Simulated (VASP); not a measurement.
# TiC (I4/mmm) in VASP: a series of runs

One crystal, TiC, is run at these levels: PBE; tasks: single point, relaxation of cell and atoms.

All numbers are computed with VASP 6.6.1; they aren't measurements. Logs are shortened: lines on timing, memory, paths and dates and some standing lists are left out, and cuts for length are marked.

### Step 1. The structure

It takes space group Fm-3m (No. 225, cubic). Conventional cell: a = 4.333 Å, b = 4.333 Å, c = 4.333 Å, α = 90.00°, β = 90.00°, γ = 90.00°. Ti (site symmetry m-3m) is surrounded by 6 C at 2.17 Å. C (site symmetry m-3m) has 6 Ti at 2.17 Å as nearest neighbours.

The cell was built by a generator and needn't be a form met in nature.

### Step 2. Single point, PBE

The input, INCAR:

```
SYSTEM = TiC
ALGO = Fast
EDIFF = 1E-6
ENCUT = 520
GGA = PE
ISIF = 2
ISMEAR = 0
LASPH = .True.
LCHARG = .False.
LREAL = .False.
LWAVE = .False.
NBANDS = 15
NELM = 60
PREC = Accurate
SIGMA = 0.1
```

The input, KPOINTS:

```
k-points
0
Gamma
  8 8 8
  0 0 0
```

The input, POSCAR:

```
TiC
1.0
   -1.5322727553      1.5322727553      2.1661985328
    1.5322727553     -1.5322727553      2.1661985328
    1.5322727553      1.5322727553     -2.1661985328
Ti C
1 1
Direct
    0.9999966190      0.9999966190      0.0000000000
    0.5000033810      0.5000033810      0.0000000000
```

Potentials or basis: VASP PAW PBE potentials, release 64 (Ti_sv, C).

The run is started by

```bash
$ cat potpaw_PBE.64/Ti_sv/POTCAR potpaw_PBE.64/C/POTCAR > POTCAR
$ mpirun -np 1 vasp_std > vasp.out
```

OUTCAR:

```text
SYSTEM = TiC
   EDIFF = 1E-6
   ENCUT = 520
   GGA = PE
   ISIF = 2
   ISMEAR = 0
   LASPH = .True.
   LREAL = .False.
   NELM = 60
   PREC = Accurate

 ion  position               nearest neighbor table
   1  1.000  1.000  0.000-   2 2.17   2 2.17   2 2.17   2 2.17   2 2.17   2 2.17
   2  0.500  0.500  0.000-   1 2.17   1 2.17   1 2.17   1 2.17   1 2.17   1 2.17

  LATTYP: Found a body centered tetragonal cell.
 ALAT       =     3.0645455106
 C/A-ratio  =     1.4137160145

  Lattice vectors:

 A1 = (  -1.5322727553,   1.5322727553,   2.1661985328)
 A2 = (   1.5322727553,  -1.5322727553,   2.1661985328)
 A3 = (   1.5322727553,   1.5322727553,  -2.1661985328)

Analysis of symmetry for initial positions (statically):
=====================================================================
 Subroutine PRICEL returns:
 Original cell was already a primitive cell.

 Routine SETGRP: Setting up the symmetry group for a
 body centered tetragonal supercell.

 Subroutine GETGRP returns: Found  8 space group operations
 (whereof  8 operations were pure point group operations)
 out of a pool of 16 trial point group operations.

The static configuration has the point symmetry C_4v.

Analysis of symmetry for dynamics (positions and initial velocities):
=====================================================================
 Subroutine PRICEL returns:
 Original cell was already a primitive cell.

 Routine SETGRP: Setting up the symmetry group for a
 body centered tetragonal supercell.

 Subroutine GETGRP returns: Found  8 space group operations
 (whereof  8 operations were pure point group operations)
 out of a pool of 16 trial point group operations.

The dynamic configuration has the point symmetry C_4v.

 Subroutine INISYM returns: Found  8 space group operations
 (whereof  8 operations are pure point group operations),
 and found     1 'primitive' translations

----------------------------------------------------------------------------------------

                                     Primitive cell

  volume of cell :      20.3437

  direct lattice vectors                    reciprocal lattice vectors
    -1.532272755  1.532272755  2.166198533     0.000000000  0.326312661  0.230819102
     1.532272755 -1.532272755  2.166198533     0.326312661  0.000000000  0.230819102
     1.532272755  1.532272755 -2.166198533     0.326312661  0.326312661  0.000000000

  length of vectors
     3.064006475  3.064006475  3.064006475     0.399696648  0.399696648  0.461475791

  position of ions in fractional coordinates (direct lattice)
     0.999996619  0.999996619  0.000000000
     0.500003381  0.500003381  0.000000000

  ion indices of the primitive-cell ions
   primitive index   ion index
                 1           1
                 2           2

----------------------------------------------------------------------------------------

 KPOINTS: k-points

Automatic generation of k-mesh.
 Grid dimensions read from file:
 generate k-points for:    8    8    8

 Generating k-lattice:

  Cartesian coordinates                     Fractional coordinates (reciprocal lattice)
     0.000000000  0.040789083  0.028852388     0.125000000  0.000000000 -0.000000000
     0.040789083  0.000000000  0.028852388     0.000000000  0.125000000 -0.000000000
     0.040789083  0.040789083  0.000000000     0.000000000  0.000000000  0.125000000

  Length of vectors
     0.049962081  0.049962081  0.057684474

  Shift w.r.t. Gamma in fractional coordinates (k-lattice)
     0.000000000  0.000000000  0.000000000

 Subroutine IBZKPT returns following result:
 ===========================================

 Found     59 irreducible k-points:

 Following reciprocal coordinates:
            Coordinates               Weight
  0.000000  0.000000  0.000000      1.000000
  0.125000  0.000000 -0.000000      8.000000
  0.250000  0.000000 -0.000000      8.000000
  0.375000  0.000000 -0.000000      8.000000
  0.500000  0.000000 -0.000000      4.000000
  0.125000  0.125000 -0.000000      8.000000
[... 16 lines left out ...]
  0.250000  0.125000  0.125000     16.000000
  0.375000  0.125000  0.125000      8.000000
 [... further k-points ...]
   k-points           NKPTS =     59   k-points in BZ     NKDIM =     59   number of bands    NBANDS=     15
   number of dos      NEDOS =    301   number of ions     NIONS =      2
   total plane-waves  NPLWV =  13824
   dimension x,y,z NGX =    24 NGY =   24 NGZ =   24
   dimension x,y,z NGXF=    48 NGYF=   48 NGZF=   48
   ions per type =               1   1
   NGX,Y,Z   is equivalent  to a cutoff of  13.02, 13.02, 13.02 a.u.
   NGXF,Y,Z  is equivalent  to a cutoff of  26.04, 26.04, 26.04 a.u.
 SYSTEM =  TiC
   PREC   = accura    normal or accurate (medium, high low for compatibility)
   ISTART =      0    job   : 0-new  1-cont  2-samecut
   ICHARG =      2    charge: 1-file 2-atom 10-const
   ISPIN  =      1    spin polarized calculation?
   LNONCOLLINEAR =      F non collinear calculations
   LSORBIT =      F    spin-orbit coupling
   LASPH  =      T    aspherical Exc in radial PAW
   ENCUT  =  520.0 eV  38.22 Ry    6.18 a.u.   5.70  5.70  5.70*2*pi/ulx,y,z
   NELM   =     60;   NELMIN=  2; NELMDL= -5     # of ELM steps
   EDIFF  = 0.1E-05   stopping-criterion for ELM
   LREAL  =      F    real-space projection
   EDIFFG = 0.1E-04   stopping-criterion for IOM
   NSW    =      0    number of steps for IOM
   IBRION =     -1    ionic relax: 0-MD 1-quasi-New 2-CG
   NFREE  =      0    steps in history (QN), initial steepest desc. (CG)
   ISIF   =      2    stress and relaxation
   ISYM   =      2    0-nonsym 1-usesym 2-fastsym
   POTIM  = 0.5000    time-step for ionic-motion
   TEBEG  =    0.0;   TEEND  =   0.0 temperature during run
   PSTRESS=    0.0 pullay stress
   NELECT =      16.0000    total number of electrons
   NUPDOWN=      -1.0000    fix difference up-down
   EMIN   =  10.00;   EMAX   =-10.00  energy-range for DOS
   EFERMI =   0.00;   METHOD = LEGACY
   ISMEAR =     0;   SIGMA  =   0.10  broadening in eV -4-tet -1-fermi 0-gaus
   EFERMI_NEDOS =   21; number of points for ismear=-14 and -15
   IALGO  =     68    algorithm
   IMIX   =      4    mixing-type and parameters
     AMIX     =   0.40;   BMIX     =  1.00
     AMIX_MAG =   1.60;   BMIX_MAG =  1.00
  volume/ion in A,a.u.               =      10.17        68.64
  Fermi-wavevector in a.u.,A,eV,Ry     =   1.511140  2.855640 31.069502  2.283544
  Thomas-Fermi vector in A             =   2.621237
   LORBIT       =      0    0 simple, 1 ext, 2 COOP (PROOUT), +10 PAW based schemes
   GGA     = PE    functional components
   LHFCALC =     F    Hartree Fock is set to
   AEXX    =    0.0000 exact exchange contribution
   IVDW    =     0    specifies the selected vdW correction
   LEPSILON=     F    determine dielectric tensor
   LRPA    =     F    only Hartree local field effects (RPA)
 non-spin polarized calculation
 RMM-DIIS sequential band-by-band and
 Gauss-broadening in eV      SIGMA  =   0.10
  energy-cutoff  :      520.00
  volume of cell :       20.34
 maximum number of plane-waves:       568
   NGX = 11   NGY = 11   NGZ = 11

 number of electron      16.0000000 magnetization

 Free energy of the ion-electron system (eV)
  ---------------------------------------------------
  ext. energy  EPLUGINS =         0.00000000
  ---------------------------------------------------
  free energy    TOTEN  =       -18.70798054 eV

  energy without entropy =      -18.70618337  energy(sigma->0) =      -18.70708195

 E-fermi :   9.3531     XC(G=0): -12.6904

 val. band max:        9.1494247895   @ k =  -0.3750   0.3750   0.0000
 cond. band min:       9.3614699240   @ k =   0.5000   0.5000   0.5000
 fundamental gap:      0.2120451345
 Fermi energy:         9.3531272212

 k-point     1 :       0.0000    0.0000    0.0000
  band No.  band energies     occupation
      1     -47.1991      2.00000
      2     -23.2240      2.00000
      3     -23.2240      2.00000
      4     -23.2235      2.00000
      5      -2.9914      2.00000
      6      10.0872      0.00000
      7      10.0872      0.00000
      8      10.0897      0.00000
      9      11.0758      0.00000
     10      11.0758      0.00000
     11      11.0772      0.00000
     12      11.1031      0.00000
     13      11.1058      0.00000
     14      19.8620      0.00000
     15      23.4228      0.00000

 k-point     2 :       0.1250    0.0000   -0.0000
  band No.  band energies     occupation
      1     -47.1886      2.00000
      2     -23.2985      2.00000
      3     -23.2311      2.00000
      4     -23.2307      2.00000
      5      -2.6436      2.00000
      6       8.7703      2.00000
      7       9.1136      1.99929
      8       9.1152      1.99924
      9      10.5020      0.00000
     10      10.5029      0.00000
     11      11.6400      0.00000
     12      13.1531      0.00000
     13      13.1558      0.00000
     14      20.4132      0.00000
     15      23.4762      0.00000

 k-point     3 :       0.2500    0.0000   -0.0000
  band No.  band energies     occupation
      1     -47.1631      2.00000
      2     -23.4751      2.00000
      3     -23.2481      2.00000
      4     -23.2476      2.00000
      5      -1.6855      2.00000
      6       6.6684      2.00000
      7       7.7069      2.00000
      8       7.7079      2.00000
      9      11.1558      0.00000
     10      11.1560      0.00000
     11      12.2188      0.00000
     12      15.2216      0.00000
     13      15.2253      0.00000
     14      20.4607      0.00000
     15      23.7641      0.00000

 k-point     4 :       0.3750    0.0000   -0.0000
  band No.  band energies     occupation
      1     -47.1374      2.00000
      2     -23.6469      2.00000
      3     -23.2650      2.00000
      4     -23.2644      2.00000
      5      -0.3786      2.00000
      6       4.6539      2.00000
      7       6.8132      2.00000
      8       6.8139      2.00000
      9      11.9353      0.00000
     10      11.9362      0.00000
     11      12.9538      0.00000
     12      16.8616      0.00000
     13      16.8664      0.00000
     14      18.6911      0.00000
     15      25.3149      0.00000
[... 307 lines left out ...]
 k-point    22 :       0.1250    0.1250    0.1250
  band No.  band energies     occupation
      1     -47.1440      2.00000
      2     -23.5099      2.00000
      3     -23.3393      2.00000
      4     -23.2743      2.00000
      5      -1.1212      2.00000
      6       5.7593      2.00000
      7       7.5249      2.00000
      8       7.6788      2.00000
      9      10.5136      0.00000
     10      12.1158      0.00000
     11      13.1694      0.00000
     12      13.7114      0.00000
     13      16.3582      0.00000
     14      21.8764      0.00000
     15      23.1461      0.00000

 k-point    23 :       0.2500    0.1250    0.1250
  band No.  band energies     occupation
      1     -47.1234      2.00000
      2     -23.6017      2.00000
      3     -23.3866      2.00000
      4     -23.2989      2.00000
      5      -0.2602      2.00000
      6       4.9606      2.00000
      7       6.6750      2.00000
      8       7.1252      2.00000
      9      11.2659      0.00000
     10      12.4798      0.00000
     11      13.2241      0.00000
     12      14.6961      0.00000
     13      16.7324      0.00000
     14      20.9523      0.00000
     15      23.5066      0.00000

 k-point    24 :       0.3750    0.1250    0.1250
  band No.  band energies     occupation
      1     -47.1148      2.00000
      2     -23.6416      2.00000
      3     -23.3992      2.00000
      4     -23.3137      2.00000
      5       0.1750      2.00000
      6       4.5534      2.00000
      7       6.4072      2.00000
      8       6.9039      2.00000
      9      11.9994      0.00000
     10      12.1539      0.00000
     11      13.1773      0.00000
     12      15.7702      0.00000
     13      16.1905      0.00000
     14      20.3706      0.00000
     15      23.6110      0.00000

 [... further k-points ...]

------------------------ aborting loop because EDIFF is reached ----------------------------------------

  FORCE on cell =-STRESS in cart. coord.  units (eV):
  Direction    XX          YY          ZZ          XY          YZ          ZX
  --------------------------------------------------------------------------------------
  -------------------------------------------------------------------------------------
  Total        0.0128141      0.0128141      0.0293440      0.0000000      0.0000000      0.0000000
  in kB        1.0091792      1.0091792      2.3109987      0.0000000      0.0000000      0.0000000
  external PRESSURE =       1.4431190 kB  Pullay stress =       0.0000000 kB

 VOLUME and BASIS-vectors are now :
 -----------------------------------------------------------------------------
  energy-cutoff  :      520.00
  volume of cell :       20.34
      direct lattice vectors                 reciprocal lattice vectors
    -1.532272755  1.532272755  2.166198533     0.000000000  0.326312661  0.230819102
     1.532272755 -1.532272755  2.166198533     0.326312661  0.000000000  0.230819102
     1.532272755  1.532272755 -2.166198533     0.326312661  0.326312661  0.000000000

 POSITION                                       TOTAL-FORCE (eV/Angst)
 -----------------------------------------------------------------------------------
      0.00000      0.00000      4.33238        -0.000000     -0.000000      0.000304
      0.00000      0.00000      2.16621         0.000000      0.000000     -0.000304
 -----------------------------------------------------------------------------------
    total drift:                               -0.000000     -0.000000      0.000014

  FREE ENERGIE OF THE ION-ELECTRON SYSTEM (eV)
  ---------------------------------------------------
  free  energy   TOTEN  =       -18.7079805377 eV

  energy  without entropy=      -18.7061833669  energy(sigma->0) =      -18.70708195
```

Run time: 15 s. Hardware: 1 thread of Intel Xeon 6975P-C (Granite Rapids), shared host; peak memory 0.14 GiB.

What came out:

- Free energy: -18.7080 eV
- Pressure: 0.1 GPa
- Band gap on the k mesh: none (metal or under the smearing width)

Caveat: the k mesh is coarse (spacing up to 0.36 Å⁻¹), so the values aren't converged.

### Step 3. Relaxation of cell and atoms, PBE

This run uses another cell than the first one, of 10.12 Å³/atom, 0.995 times its volume.

The input, INCAR:

```
PREC = Accurate
ENCUT = 600
EDIFF = 1E-6
ISMEAR = 0
SIGMA = 0.1
LREAL = False
LASPH = True
NELM = 60
ALGO = Normal
ISIF = 3
LWAVE = False
LCHARG = False
GGA = PE
IBRION = 2
NSW = 90
EDIFFG = -0.04
```

The input, KPOINTS:

```
regular mesh
0
Gamma
  8 8 8
```

The input, POSCAR:

```
TiC
1.0
   -1.5561774700      1.5561774700      2.0904655300
    1.5561774700     -1.5561774700      2.0904655300
    1.5561774700      1.5561774700     -2.0904655300
Ti C
1 1
Direct
    0.9283733800      0.9283733800      0.0000000000
    0.5716266200      0.5716266200      0.0000000000
```

Potentials or basis: VASP PAW PBE potentials, release 64 (Ti_sv, C).

The run is started by

```bash
$ cat potpaw_PBE.64/Ti_sv/POTCAR potpaw_PBE.64/C/POTCAR > POTCAR
$ mpirun -np 1 vasp_std > vasp.out
```

Wall time 53 s (1 thread of Intel Xeon 6975P-C (Granite Rapids), shared host); peak memory 0.16 GiB.

The run converged. Its results:

```yaml
Free_energy: -18.7085 eV
Relaxed_volume: 10.17 Å³/atom
Relaxed_cell: a = 3.064 Å, b = 3.064 Å, c = 3.064 Å, α = 120.00°, β = 120.00°, γ = 90.00°
Space_group_after_relaxing_to_0.05_Å: Fm-3m (No. 225)
Energy_gained_by_relaxing: 1904.5 meV/atom
Ionic_steps: 12
Pressure_after_relaxing: 0.1 GPa
Largest_force_after_relaxing: 0.025 eV/Å
Band_gap_on_the_k_mesh: none (metal or under the smearing width)
```

Forces in eV/Å, atoms in the order of the input:
```
Ti   0.000  0.000  0.025
C    0.000  0.000 -0.025
```

The path:
| step | energy change (eV) | largest force (eV/Å) | pressure (GPa) | volume (Å³) |
| --- | --- | --- | --- | --- |
| 1 | 0.0000 | 18.1784 | 70.76 | 20.25 |
| 2 | 2.9151 | 13.6577 | 11.78 | 33.50 |
| 3 | -0.7411 | 4.8538 | -14.90 | 29.83 |
| 4 | -1.7751 | 2.9028 | -20.35 | 28.14 |
| 5 | -3.2922 | 0.8209 | -20.62 | 23.71 |
| 6 | -3.6869 | 0.4978 | -15.46 | 21.98 |
| 7 | -3.7839 | 0.2140 | -8.37 | 21.11 |
| 8 | -3.7840 | 0.2758 | -7.89 | 21.07 |
| 9 | -3.7841 | 0.2544 | -7.98 | 21.08 |
| 10 | -3.7980 | 0.0471 | 6.78 | 19.83 |
| 11 | -3.8077 | 0.1349 | 0.60 | 20.30 |
| 12 | -3.8090 | 0.0248 | 0.14 | 20.34 |

Final structure:
```
CELL_PARAMETERS angstrom
-1.53205 1.53205 2.16647
1.53205 -1.53205 2.16647
1.53205 1.53205 -2.16647
ATOMIC_POSITIONS crystal
Ti 0.99971 0.99971 0.00000
C 0.50029 0.50029 0.00000
```

Levels at points of the mesh, in eV from the Fermi level:
| k point | band 5 | band 6 | band 7 | band 8 | band 9 | band 10 | band 11 | band 12 |
| --- | --- | --- | --- | --- | --- | --- | --- | --- |
| (0.00, 0.00, 0.00) | -12.34 | 0.73 | 0.73 | 0.74 | 1.71 | 1.72 | 1.72 | 1.75 |
| (0.50, 0.00, 0.00) | -8.87 | -5.79 | -2.84 | -2.84 | 2.95 | 2.95 | 4.13 | 8.18 |
| (0.50, 0.50, 0.00) | -10.06 | -3.38 | -1.57 | 0.01 | 0.01 | 2.74 | 3.55 | 3.55 |
| (0.50, 0.50, 0.50) | -10.06 | -3.38 | -1.57 | 0.01 | 0.01 | 2.74 | 3.55 | 3.55 |

### Step 4. Single point, PBE

This run uses another cell than the first one, of 10.12 Å³/atom, 0.995 times its volume.

The input, INCAR:

```
  PREC = Accurate
  ENCUT = 520
  EDIFF = 1E-7
  ISMEAR = 0
  SIGMA = 0.1
  LREAL = False
  LASPH = True
  NELM = 60
  ALGO = Normal
  ISIF = 2
  LWAVE = False
  LCHARG = True
  GGA = PE
  LELF = True
  LVHAR = True
  NBANDS = 15
```

The input, KPOINTS:

```
Automatic mesh
0
Gamma
  8 8 8
```

POSCAR is that of step 3.

The run is started by

```bash
$ cat potpaw_PBE.64/Ti_sv/POTCAR potpaw_PBE.64/C/POTCAR > POTCAR
$ mpirun -np 1 vasp_std > vasp.out
```

It took 11 s on 1 thread of Intel Xeon 6975P-C (Granite Rapids), shared host; peak memory 0.14 GiB.

It converged, with:

* Free energy: -14.8978 eV
* Pressure: 70.9 GPa
* Largest force: 18.188 eV/Å
* Band gap on the k mesh: none (metal or under the smearing width)

Forces on the atoms (eV/Å):
```
Ti    0.000   0.000  18.188
C     0.000   0.000 -18.188
```

Stress tensor (GPa, compression positive):
```
  1.98   0.00   0.00
  0.00   1.98   0.00
  0.00   0.00 208.71
```

Levels at points of the mesh, in eV from the Fermi level:
```
           k point  band 6  band 7  band 8  band 9  band 10  band 11
(0.00, 0.00, 0.00)   -2.42   -2.42   -1.43    1.52     2.12     6.15
(0.50, 0.00, 0.00)   -5.60   -2.91   -2.35    2.66     3.53     5.31
(0.50, 0.50, 0.00)   -4.46   -3.47   -0.42    3.83     3.89     4.66
(0.50, 0.50, 0.50)   -1.41   -0.92   -0.54   -0.54     2.75     3.51
```

Caveat: the pressure on the cell as given is tens of GPa; forces of over 1 eV/Å show positions far from the minimum, so gaps and moduli don't describe the material at rest.

### Step 5. Overview

| task | cell | cutoff (eV) | mesh quality | gap on the mesh (eV) | pressure (GPa) | largest force (eV/Å) |
| --- | --- | --- | --- | --- | --- | --- |
| single point | I4/mmm, 10.17 Å³/atom | 520 | coarse | none | 0.1 | - |
| relaxation of cell and atoms | relaxed | 600 | not flagged | none | 0.1 | 0.02 |
| single point | I4mm, 10.12 Å³/atom | 520 | not flagged | none | 70.9 | 18.19 |

Alike in all rows: level PBE; potentials or basis VASP PAW PBE potentials, release 64 (Ti_sv, C); no spin polarisation; k mesh 8 × 8 × 8; smearing gaussian 0.1 eV.

Caveats: some runs use coarse meshes; the pressure on the cell as given is tens of GPa (some runs); forces of over 1 eV/Å show positions far from the minimum, so gaps and moduli don't describe the material at rest (some runs).

Absolute energies hang on the potentials; compare differences alone.
